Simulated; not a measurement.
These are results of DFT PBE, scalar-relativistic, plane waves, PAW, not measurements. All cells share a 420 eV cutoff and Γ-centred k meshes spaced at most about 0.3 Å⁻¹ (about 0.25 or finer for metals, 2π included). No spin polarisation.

All energies are static (0 K, no zero-point motion).

Compare these two cells of Ga₂PdS₂, each relaxed at this level.

A.

```cif
data_structure
_symmetry_space_group_name_H-M 'I4/mmm'
_symmetry_Int_Tables_number 139
_cell_length_a 3.4212
_cell_length_b 3.4212
_cell_length_c 16.8926
_cell_angle_alpha 90.000
_cell_angle_beta 90.000
_cell_angle_gamma 90.000
_cell_volume 197.72
loop_
_atom_site_label
_atom_site_type_symbol
_atom_site_symmetry_multiplicity
_atom_site_Wyckoff_symbol
_atom_site_fract_x
_atom_site_fract_y
_atom_site_fract_z
_atom_site_occupancy
Ga1 Ga 4 e 0.50000 0.50000 0.09206 1
Pd1 Pd 2 a 0.00000 0.00000 0.00000 1
S1 S 4 e 0.00000 0.00000 0.14292 1
```

B.

```cif
data_structure
_symmetry_space_group_name_H-M 'Pmmn:1'
_symmetry_Int_Tables_number 59
_cell_length_a 4.7713
_cell_length_b 7.2229
_cell_length_c 6.2457
_cell_angle_alpha 90.000
_cell_angle_beta 90.000
_cell_angle_gamma 90.000
_cell_volume 215.24
loop_
_atom_site_label
_atom_site_type_symbol
_atom_site_symmetry_multiplicity
_atom_site_Wyckoff_symbol
_atom_site_fract_x
_atom_site_fract_y
_atom_site_fract_z
_atom_site_occupancy
Ga1 Ga 4 e 0.00000 0.22979 0.89315 1
Pd1 Pd 2 a 0.00000 0.00000 0.22964 1
S1 S 2 b 0.00000 0.50000 0.68471 1
S2 S 2 a 0.00000 0.00000 0.63858 1
```

Task: Which is lower in energy, and by how much?

Result: A is lower, by 49 meV/atom. A has space group I4/mmm (No. 139), 19.8 Å³/atom and no gap on its mesh; B has space group Pmmn (No. 59), 21.5 Å³/atom and no gap. Counting S atoms around Ga and Pd (those within 1.25 times the shortest such distance or 1.15 times the sum of covalent radii, 1.27 where that leaves under three), A has Ga 4, Pd 2 and B has Ga 2, Pd 3. Both come from invented guesses. The lowest form computed isn't among them: it has space group P-1 (No. 2), 21.5 Å³/atom and lies 181 meV/atom below the best shown.

Weakly bound directions are ill-defined at this level, which has no dispersion term (I4/mmm), and this can change margins and order among such cells. Cells relaxed within their symmetry can be saddle points. Some types were kept out of the candidates beforehand, so the set may lack a known form.
